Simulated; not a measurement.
YAs: from λ and ω_log to T_c, calculated with an electronic-structure code

Space group Fm-3m (No. 225), 2 atoms in the cell of the first input below: a = 4.065 Å, b = 4.065 Å, c = 4.065 Å, α = 60.00°, β = 60.00°, γ = 60.00°.

The cell was built from a prototype of a structure type listed for this compound, relaxed without spin–orbit coupling to zero pressure (pressure 0.0 GPa with this functional, without spin–orbit coupling). Functional: PBEsol.

Input:

```yaml
crystal:
  lattice:
    - [0.0, 2.8742576932, 2.8742576932]
    - [2.8742576932, 0.0, 2.8742576932]
    - [2.8742576932, 2.8742576932, 0.0]
  atoms:
    - { symbol: "Y", position: [0.5, 0.5, 0.5] }
    - { symbol: As, position: [0.0, 0.0, 0.0] }
basis:
  ecutwfc: 420
  ecutrho_ratio: 4
kpoints:
  mp_grid: { grid: [10, 10, 10] }
hamiltonian:
  xc: pbesol
scf:
  occupations: { method: methfessel_paxton, width: 0.2 }
output: {}
phonons:
  supercell: [2, 2, 2]
  qpath:
    path:
      - [[0.0, 0.0, 0.0], [0.5, 0.0, 0.5], [0.625, 0.25, 0.625]]
      - [[0.375, 0.375, 0.75], [0.0, 0.0, 0.0], [0.5, 0.5, 0.5], [0.5, 0.25, 0.75], [0.5, 0.0, 0.5]]
    npoints: 6
  electrical_resistivity: { mesh: [20, 20, 20], temperatures: [50, 100, 200, 300, 500] }
  superconductivity: { mesh: [20, 20, 20], eliashberg_equations: false }
```

```bash
dft run input.yaml --threads 8 --pin off --max-ram 15360MiB --backend cpu --events-out ev --progress --plain --runs-dir out
```

Time: 14 s on 8 threads of AMD EPYC 9R45 96-Core Processor (Zen 5), on a shared host, peak memory 2.6 GiB.

On the finest mesh λ = 0.1105, ω_log = 19.467 meV, N(E_F) = 0.115 states per eV, spin and cell. λ by mesh: 20×20×20 0.111, 10×10×10 0.113, 5×5×5 0.125. ω_log by mesh: 19.47, 20.19, 21.19 meV.

Q: What T_c does McMillan's formula in the Allen–Dynes form give for μ* = 0.10?

A: T_c = (ω_log/1.2) exp[−1.04(1+λ)/(λ − μ*(1+0.62λ))] = (225.91 K/1.2) × exp(−1.1549/0.0036) = a value under 10^-99 K, that is no superconductivity at this level.

Caveats: few states lie at the Fermi level, as in a semimetal, so the smearing of 0.2 eV and the mesh draw its small Fermi surface poorly; small supercell, couplings not converged in it.

The phonon-mediated attraction in YAs is barely stronger than the assumed Coulomb repulsion, so the exponent in the T_c formula becomes enormous. The tiny T_c therefore has no quantitative meaning beyond the absence of conventional superconductivity at any observable temperature. Even the largest λ among the meshes, 0.125, leads to the same verdict at this μ*.

The weak coupling fits the bonding. Yttrium formally gives three electrons to arsenic, which nearly fills the As 4p shell and leaves the Y 4d states largely empty. Only a slight overlap of these bands provides carriers, so few electronic states are available for phonon scattering at the Fermi level. The moderately high ω_log cannot compensate, because it enters T_c only as a prefactor. Semilocal functionals tend to exaggerate such p–d overlap, so the real carrier pockets are probably smaller still. The result does not rule out superconductivity under doping or pressure, where the Fermi surface could change substantially.
